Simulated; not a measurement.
Molecular dynamics on a 2×2×2 supercell (16 atoms) of HgSe (rocksalt), relaxed with r2SCAN. Forces come from PBEsol: a Nosé-Hoover thermostat at fixed volume, 200 K, steps of 2 fs. Computed, non-magnetic; the trajectory is short and the cell small, so nothing here is a converged average. The structure comes from a prototype and may be hypothetical.

```yaml
crystal:
  lattice:
    - [0.0, 5.7386333928, 5.7386333928]
    - [5.7386333928, 0.0, 5.7386333928]
    - [5.7386333928, 5.7386333928, 0.0]
  atoms:
    - { symbol: Hg, position: [0.0, 0.0, 0.0] }
    - { symbol: Se, position: [0.25, 0.25, 0.25] }
    - { symbol: Hg, position: [0.0, 0.0, 0.5] }
    - { symbol: Se, position: [0.25, 0.25, 0.75] }
    - { symbol: Hg, position: [0.0, 0.5, 0.0] }
    - { symbol: Se, position: [0.25, 0.75, 0.25] }
    - { symbol: Hg, position: [0.0, 0.5, 0.5] }
    - { symbol: Se, position: [0.25, 0.75, 0.75] }
    - { symbol: Hg, position: [0.5, 0.0, 0.0] }
    - { symbol: Se, position: [0.75, 0.25, 0.25] }
    - { symbol: Hg, position: [0.5, 0.0, 0.5] }
    - { symbol: Se, position: [0.75, 0.25, 0.75] }
    - { symbol: Hg, position: [0.5, 0.5, 0.0] }
    - { symbol: Se, position: [0.75, 0.75, 0.25] }
    - { symbol: Hg, position: [0.5, 0.5, 0.5] }
    - { symbol: Se, position: [0.75, 0.75, 0.75] }
kpoints:
  mp_grid: { grid: [2, 2, 2] }
hamiltonian:
  xc: pbesol
scf:
  occupations: { method: fermi_dirac, width: 0.02 }
md:
  ensemble: nvt_nose_hoover
  temperature: 200
  timestep: 2.0
  n_steps: 20
  initial_velocities: maxwell_boltzmann
  seed: 6886
```

Run as `dft run input.yaml --threads 4 --pin off --max-ram 3686MiB --backend cpu --events-out ev --progress --plain --runs-dir out`. Wall time 3.7 min on 4 threads of Arm Neoverse N1 (shared host); peak host memory 1.9 GiB.

```
step  t (fs)  T (K)  free energy F from step 0 (meV/atom)  kinetic energy (meV/atom)  largest force (eV/Å)
   0       0    200                                   0.0                       24.2                  0.00
   1       2    200                                   0.0                       24.2                  0.03
   2       4    199                                   0.1                       24.2                  0.05
   3       6    199                                   0.2                       24.1                  0.08
   4       8    198                                   0.3                       24.0                  0.11
   5      10    196                                   0.4                       23.8                  0.14
   6      12    195                                   0.6                       23.6                  0.16
   7      14    193                                   0.8                       23.4                  0.19
   8      16    191                                   1.1                       23.2                  0.22
   9      18    189                                   1.3                       22.9                  0.24
  10      20    187                                   1.6                       22.6                  0.27
  11      22    184                                   1.9                       22.3                  0.29
  12      24    181                                   2.3                       22.0                  0.32
  13      26    179                                   2.6                       21.6                  0.34
  14      28    176                                   3.0                       21.3                  0.37
  15      30    173                                   3.4                       20.9                  0.39
  16      32    170                                   3.7                       20.6                  0.41
  17      34    167                                   4.1                       20.2                  0.43
  18      36    164                                   4.5                       19.8                  0.45
  19      38    161                                   4.9                       19.5                  0.47
  20      40    158                                   5.3                       19.1                  0.49
```

The temperature goes from 200 K to 158 K in 40 fs. The thermostat hasn't had time to restore it. By the last step the atoms have moved 0.07 Å in the root mean square, the drift of the whole cell taken out, 0.13 Å at most.

Positions (Å) and forces (eV/Å) at step 20:
```
Hg   0.005  -0.041  -0.064    -0.003   0.076   0.187
Se   2.781   2.910   2.814    -0.015  -0.020  -0.074
Hg   2.837   2.901   0.076     0.065  -0.004  -0.123
Se   5.757   5.760   2.891     0.102  -0.087  -0.270
Hg   2.904  -0.064   2.901    -0.123   0.225  -0.086
Se   5.715   2.878   5.607     0.066  -0.080   0.135
Hg   5.768   2.849   2.866    -0.140   0.080  -0.169
Se   8.585   5.878   5.721     0.062  -0.202   0.183
Hg  -0.039   2.869   2.907     0.147  -0.060  -0.183
Se   2.885   5.783   5.665    -0.070  -0.242   0.219
Hg   2.886   5.745   2.903     0.029  -0.089  -0.146
Se   5.725   8.619   5.693    -0.025   0.125   0.477
Hg   2.890   2.878   5.775    -0.084   0.189  -0.069
Se   5.718   5.737   8.588    -0.068   0.045  -0.172
Hg   5.741   5.707   5.712     0.001   0.050   0.016
Se   8.644   8.625   8.624     0.056  -0.004   0.074
```
